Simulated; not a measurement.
**Na₃LaO₃ (Pm-3m) at 4 levels of theory**

One geometry, relaxed with PBE; plane waves with PAW potentials, scalar-relativistic unless the row names spin-orbit coupling. No spin polarisation but for the spin–orbit row. Gaps are the least over mesh and band path; pressure is positive in compression, and isn't given for hybrids.

```
Na La O
1.0
     4.89718    0.00000    0.00000
     0.00000    4.89718    0.00000
     0.00000    0.00000    4.89718
Na La O
3 1 3
Direct
  0.00000 0.50000 0.00000
  0.00000 0.00000 0.50000
  0.50000 0.00000 0.00000
  0.50000 0.50000 0.50000
  0.50000 0.00000 0.50000
  0.50000 0.50000 0.00000
  0.00000 0.50000 0.50000
```

```
level  cutoff (eV)  k mesh  gap (eV)  pressure (GPa)
  PBE          420   6×6×6      1.02             0.0
```

**Question.** What comes out on the same cell with r2SCAN, HSE06, PBE with spin-orbit coupling?

**Answer.**
```tsv
level	cutoff (eV)	k mesh	gap (eV)	pressure (GPa)
r2SCAN	500	6×6×6	1.39	-1.5
HSE06	420	4×4×4	2.35	-
PBE with spin-orbit coupling	420	6×6×6	0.91	0.0
```

Spin-orbit coupling matters for the bands of heavy elements and enters only rows that name it.

It was reached by relaxing an invented guess, and it needn't be the stable form of this composition.

Wall-clock times with 7 atoms in the input, where recorded: PBE cell relaxation (2 runs), 33 to 34 s each; PBE single point, 66 s; r2SCAN single point, 84 s; PBE single point with spin-orbit coupling, 1.8 min; HSE06 single point, 10 min. They ran on one thread of Intel Xeon at 2.7 GHz. Each time covers all that its run computed. The hosts were shared, and the program was a development build.
